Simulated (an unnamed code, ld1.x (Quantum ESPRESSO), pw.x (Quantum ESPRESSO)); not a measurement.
# Bi (Z = 83): does the TM potential hold in the solid?

- Element: Bi
- Generator: ld1.x (Quantum ESPRESSO) 7.5
- Type: norm-conserving Troullier–Martins (Kleinman–Bylander form)
- Functional: LDA (PW92)
- Relativity: scalar-relativistic
- Frozen core: [Xe] 4f14 5d10
- Valence charge: 5
- Reference configuration: 6s2 6p3
- Partial waves: 6p (bound): rc 2.25 bohr; 6s (bound): rc 2.00 bohr
- Local potential: the s channel
- Core correction: Bessel-smoothed model core inside 2.05 bohr

Crystal test: bcc Bi in pw.x 7.5, no spin, 12³ k-points, Fermi–Dirac smearing 0.01 Ry, cutoffs 55/220 Ry. The lattice is a test structure that the element need not adopt, and mesh and smearing are coarse.

pw.x input:

```
&control
  calculation='scf', prefix='x', pseudo_dir='./', outdir='./tmp', tstress=.true., disk_io='none'
/
&system
  ibrav=0, nat=1, ntyp=1, ecutwfc=55, ecutrho=220, nbnd=9,
  occupations='smearing', smearing='fd', degauss=0.01
/
&electrons
  conv_thr=1e-09, mixing_beta=0.4, electron_maxstep=70
/
ATOMIC_SPECIES
Bi 1.0 Bi.UPF
CELL_PARAMETERS angstrom
  -1.94376708 1.94376708 1.94376708
  1.94376708 -1.94376708 1.94376708
  1.94376708 1.94376708 -1.94376708
ATOMIC_POSITIONS crystal
Bi 0.0000 0.0000 0.0000
K_POINTS automatic
12 12 12 0 0 0
```

```bash
pw.x < Bi.scf.in > Bi.scf.out
```

Task: How does the run end?

Result: It converges; the pressure is -17.27 GPa against -0.26 GPa from all-electron LAPW. This is a poor potential for the solid. The pseudo pressure rises with volume over part of the range, a mechanical instability. The log shows:

```
     using ibrav=0 with symmetry is DISCOURAGED, use correct ibrav instead
     lattice parameter (alat)  =       6.3621  a.u.
     unit-cell volume          =     198.2391 (a.u.)^3
     number of electrons       =         5.00
     number of Kohn-Sham states=            9
     kinetic-energy cutoff     =      55.0000  Ry
     charge density cutoff     =     220.0000  Ry
     scf convergence threshold =      1.0E-09
     Exchange-correlation= PW
     number of k points=    72  Fermi-Dirac smearing, width (Ry)=  0.0100
     iteration #  1     ecut=    55.00 Ry     beta= 0.40
     total energy              =     -25.48358686 Ry
     estimated scf accuracy    <       0.00349464 Ry
     iteration #  2     ecut=    55.00 Ry     beta= 0.40
     total energy              =     -25.48319793 Ry
     estimated scf accuracy    <       0.00091421 Ry
     iteration #  3     ecut=    55.00 Ry     beta= 0.40
     total energy              =     -25.48330376 Ry
     estimated scf accuracy    <       0.00000610 Ry
     iteration #  4     ecut=    55.00 Ry     beta= 0.40
     total energy              =     -25.48330523 Ry
     estimated scf accuracy    <       0.00000017 Ry
     iteration #  5     ecut=    55.00 Ry     beta= 0.40
     total energy              =     -25.48330526 Ry
     estimated scf accuracy    <          3.0E-09 Ry
     iteration #  6     ecut=    55.00 Ry     beta= 0.40
     the Fermi energy is     6.7300 ev
!    total energy              =     -25.48330526 Ry
     estimated scf accuracy    <          1.3E-10 Ry
     smearing contrib. (-TS)   =      -0.00275780 Ry
     The total energy is F=E-TS. E is the sum of the following terms:
     one-electron contribution =       4.49371639 Ry
     hartree contribution      =       0.16671882 Ry
     xc contribution           =     -17.75652938 Ry
     ewald contribution        =     -12.38445329 Ry
     convergence has been achieved in   6 iterations
          total   stress  (Ry/bohr**3)                   (kbar)     P=     -172.72
     Message from routine punch:
     Nothing written, as per user request (disk_io='none')
```

One of the runs behind this took 1.9 s of wall time on one thread of Arm Neoverse V1. The host was shared, so the time is rough.
